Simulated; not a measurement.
## From formation energies to a reaction energy: ZnCd3S4

Computed with DFT PBE, scalar-relativistic, plane waves, PAW. All cells share a 420 eV cutoff and Γ-centred k meshes spaced at most about 0.3 Å⁻¹ (2π included). No spin polarisation.

Formation energies are uncorrected and refer to the elements' standard structures at the same level.

Temperature and zero-point effects are left out. The reference form of S is held partly by dispersion forces, which this level lacks.

A trial structure of ZnCd3S4 (reached from: Zn and Cd ordered on wurtzite sites; relaxed: space group P3m1 (No. 156), a = 4.100 Å, c = 13.483 Å) has a formation energy of -0.676 eV/atom. At its composition the lowest mixture among the elements and 10 reference phases computed alike (others may be missing) consists of these:

```csv
phase,source,ΔE_f (eV/atom)
CdS (P6_3mc),COD,-0.660
ZnS (F-43m),COD,-0.822
```

Task: Write the balanced decomposition and find its energy per atom, per formula unit and per mole of formula units.

Result: Balancing Zn, Cd and S gives ZnCd3S4 → 3 CdS + ZnS. The left side holds 8 atoms, and the products take 6/8 (CdS) and 2/8 (ZnS) of them. The mixture therefore lies at 6/8 × (-0.660) + 2/8 × (-0.822) = -0.701 eV/atom. The reaction energy is -0.701 − (-0.676) = -0.025 eV/atom. Times 8 atoms that is -0.200 eV per ZnCd3S4, and times 96.485 it is -19 kJ per mole of ZnCd3S4. Decomposition is downhill, so the trial structure is unstable against this mixture. A margin this small is within the errors of the functional.
